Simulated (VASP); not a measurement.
HPbNO4:

```xyz
7
Lattice="-2.3721 2.3721 3.6760 2.3721 -2.3721 3.6760 2.3721 2.3721 -3.6760" Properties=species:S:1:pos:R:3 pbc="T T T"
H     0.0000    0.0000    0.0000
Pb    0.0000    0.0000    3.6760
N     2.3721    0.0000    1.8380
O     0.7254    1.2914   -0.9408
O     1.6466    1.0807    2.7352
O    -1.0807    1.6466    4.6167
O     3.4528    0.7254    0.9408
```

The cell was built by a generator and needn't be a form met in nature.

- Program: VASP 6.6.1
- Task: relaxation of cell and atoms
- Functional: PBE
- Potentials or basis: VASP PAW PBE potentials, release 64 (H, Pb_d, N, O)
- Cutoff: 520 eV
- k mesh: 5 × 5 × 5
- Occupations: gaussian, width 0.15 eV
- Spin: no spin polarisation

At the start: pressure 1.5 GPa; volume 11.82 Å³/atom.

Problem. Where does the relaxation end?

Solution. Over 19 steps the energy falls by 402.0 meV/atom and the volume is 11.66 Å³/atom (-1.3 %); space group I-4 (No. 82, to 0.05 Å).

The path:
```
step  energy change (eV)  largest force (eV/Å)  pressure (GPa)  volume (Å³)
   1              0.0000                4.1603            1.51        82.73
   2             -2.4360                1.2012            0.48        84.05
   3             -2.5608                0.7858            1.98        84.35
   4             -2.5617                0.8451            2.30        84.38
   5             -2.6396                0.5598           -3.55        86.70
   6             -2.6414                0.5095           -3.16        86.39
   7             -2.7205                0.2571           -2.35        85.18
   8             -2.7659                0.2636           -1.29        82.94
   9             -2.7675                0.1975           -1.43        83.33
  10             -2.7840                0.2010            0.45        81.84
  11             -2.7853                0.2349            1.06        81.31
  12             -2.7941                0.0810            0.56        81.13
  13             -2.7946                0.1367            0.38        81.09
  14             -2.7936                0.2658            0.12        81.00
  15             -2.7946                0.1683            0.31        81.07
  16             -2.8001                0.1455            0.29        81.16
  17             -2.8098                0.1294            0.10        81.42
  18             -2.8107                0.1370            0.08        81.53
  19             -2.8140                0.0748            0.26        81.65
```

Final structure:
```yaml
crystal:
  lattice:
    - [-2.48385, 2.48385, 3.30870]
    - [2.48385, -2.48385, 3.30870]
    - [2.48385, 2.48385, -3.30870]
  atoms:
    - { symbol: H, position: [0.00000, 0.00000, 0.00000] }
    - { symbol: Pb, position: [0.50000, 0.50000, 0.00000] }
    - { symbol: N, position: [0.25000, 0.75000, 0.50000] }
    - { symbol: O, position: [0.14355, 0.95531, 0.36851] }
    - { symbol: O, position: [0.58680, 0.77503, 0.63149] }
    - { symbol: O, position: [0.04469, 0.41320, 0.18824] }
    - { symbol: O, position: [0.22497, 0.85645, 0.81176] }
```

Cost: the PBE cell relaxation behind this (7 atoms in its input) took 2.2 min of wall time on one MPI rank of Intel Xeon 6975P-C (Granite Rapids). The command was `mpirun -np 1 vasp_std > vasp.out`. The host was shared with other jobs, which can slow a run.
